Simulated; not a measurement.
**Heating and cooling a random packing of Ti₇C₈N₇**

A packing of 22 atoms, thrown in at random and pushed apart as soft spheres with like charges further apart (8 C, 7 N, 7 Ti) went through Langevin stages in a fixed cell of 9.59 Å³/atom, at one k point, without spin and with a Fermi–Dirac width of kT (0.05 eV at least). Method: DFT PBE, scalar-relativistic, plane waves, PAW.

| thermostat (K) | duration (fs) | friction (1/fs) | cutoff (eV) | mean T (K) | mean P (GPa) | mean square displacement (Å²) |
| --- | --- | --- | --- | --- | --- | --- |
| 4000 | 48 | 0.030 | 320 | 4512 | 28.6 | 0.53 |
| 4000 | 494 | 0.030 | 420 | 3957 | 26.3 | 3.62 |
| 2880 | 386 | 0.030 | 420 | 3017 | 19.1 | 0.56 |
| 1600 | 416 | 0.030 | 420 | 1451 | 11.8 | 0.14 |
| 300 | 500 | 0.030 | 420 | 302 | 4.4 | 0.16 |

Means run over the second half of a stage; pressure includes the kinetic part; displacements count from the stage's start, the atoms' common shift taken off.

Cell and atoms were then relaxed on coarser meshes and computed once more: Plane waves to 420 eV, a k mesh through Γ of 5×6×6 on the computed 22-atom cell and Gaussian smearing (0.10 eV); no spin polarisation.

Q: What structure is left?

A: One draw of many: 9.74 Å³/atom with no gap on the mesh, 0.29 eV/atom below the elements' standard states (static lattices, no corrections for gases) (a random packing after short dynamics, relaxed).

Counting as bonded all pairs within 1.2 times the summed covalent radii:

```csv
atom → neighbour,mean count,mean length (Å),spread (Å)
C → C,1.25,1.45,0.03
C → N,0.62,1.35,0.04
C → Ti,3.50,2.38,0.21
N → C,0.71,1.35,0.04
N → Ti,3.57,2.14,0.16
Ti → C,4.00,2.38,0.21
Ti → N,3.57,2.14,0.16
Ti → Ti,6.86,3.13,0.28
```

Angles between all pairs of such bonds at an atom (mean ± spread): 104 ± 31° at C, 109 ± 29° at N, 95 ± 35° at Ti.

```
C Ti N
1.0
     6.40682   -0.12666   -0.17894
    -0.11639    5.58541   -0.10792
    -0.17861   -0.10633    5.99786
C Ti N
8 7 7
Direct
  0.75079 0.50805 0.67863
  0.01739 0.35981 0.47088
  0.68981 0.75453 0.19102
  0.95720 0.15477 0.92627
  0.33167 0.22917 0.36762
  0.14881 0.58022 0.44548
  0.34147 0.47819 0.37574
  0.13648 0.14223 0.46061
  0.96223 0.58589 0.08952
  0.18566 0.88574 0.75050
  0.65644 0.93956 0.90727
  0.77147 0.94782 0.48120
  0.29046 0.37185 0.74341
  0.53608 0.39821 0.12022
  0.36674 0.85947 0.26156
  0.81703 0.33282 0.54201
  0.50363 0.91403 0.58846
  0.24905 0.62318 0.98338
  0.82074 0.24887 0.04745
  0.57256 0.47785 0.77904
  0.86774 0.71799 0.73765
  0.37630 0.09196 0.96615
```

The final mesh leaves forces up to 0.17 eV/Å and stresses up to 0.4 GPa: the relaxation ran on a coarser mesh, so the cell's shape, its bonds and its energy belong partly to that mesh.

Spin polarisation was left out, and a magnetic state may lie lower.

Cost: 6 runs of about 54 core-minutes in all (earlier runs that led there not counted), on Arm Neoverse V1 (shared hosts).